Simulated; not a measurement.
Notes on Cs2SnI6

```xyz
9
Lattice="0.0000 5.7601 5.7601 5.7601 0.0000 5.7601 5.7601 5.7601 0.0000" Properties=species:S:1:pos:R:3 pbc="T T T"
Sn    0.0000    0.0000    0.0000
Cs    2.8801    2.8801    2.8801
Cs    8.6402    8.6402    8.6402
I     2.7072    5.7601    5.7601
I     5.7601    2.7072    5.7601
I     8.8130    5.7601    5.7601
I     5.7601    8.8130    5.7601
I     5.7601    5.7601    2.7072
I     5.7601    5.7601    8.8130
```

Single point with PBE, no spin polarisation. Cutoff 420 eV, PAW datasets, 4×4×4 Γ-centred k mesh, fermi-dirac filling (width 0.1 eV).

Task: Which orbitals make up the band edges?

Result: Within 0.7 eV of the edges, the states project mainly on I p (99 %) below the gap and on I p (58 %) and Sn s (34 %) above it.

Task: What is the band gap?

Result: The gap is 0.83 eV, direct at the points sampled. A semilocal functional usually gives too small a gap.

Task: Where is the largest force?

Result: The largest is on I5 (and as large on other atoms): 1.75 eV/Å, components (0.00, 1.75, 0.00). It makes 180° with the line to a nearest neighbour, Sn1 at 2.71 Å, pointing away from it.

Task: What do density and ELF say about some of the short contacts?

Result: Sn–I at 2.71 Å: least valence density 0.45 e/Å³ and ELF 0.46 there. Cs–I at 4.08 Å: least valence density 0.04 e/Å³ and ELF 0.03 there, a closed-shell (ionic or weak) contact. These are pseudo-fields; inside the PAW spheres they differ from the all-electron ones.

Origin: a known structure type with other elements, at an estimated volume, so it need not be a known compound. Caveats: no spin-orbit coupling, which can shift this gap by tenths of an eV; atoms or cell far from equilibrium.

The run behind this (9 atoms in its input) took 1.9 min on one thread of Arm Neoverse V2, with a peak memory of 1.3 GiB. Command: `dft run input.yaml --threads 1 --pin off --max-ram 2560MiB --backend cpu --events-out ev --progress --plain --runs-dir out`. The host was shared, and the program was a development build.
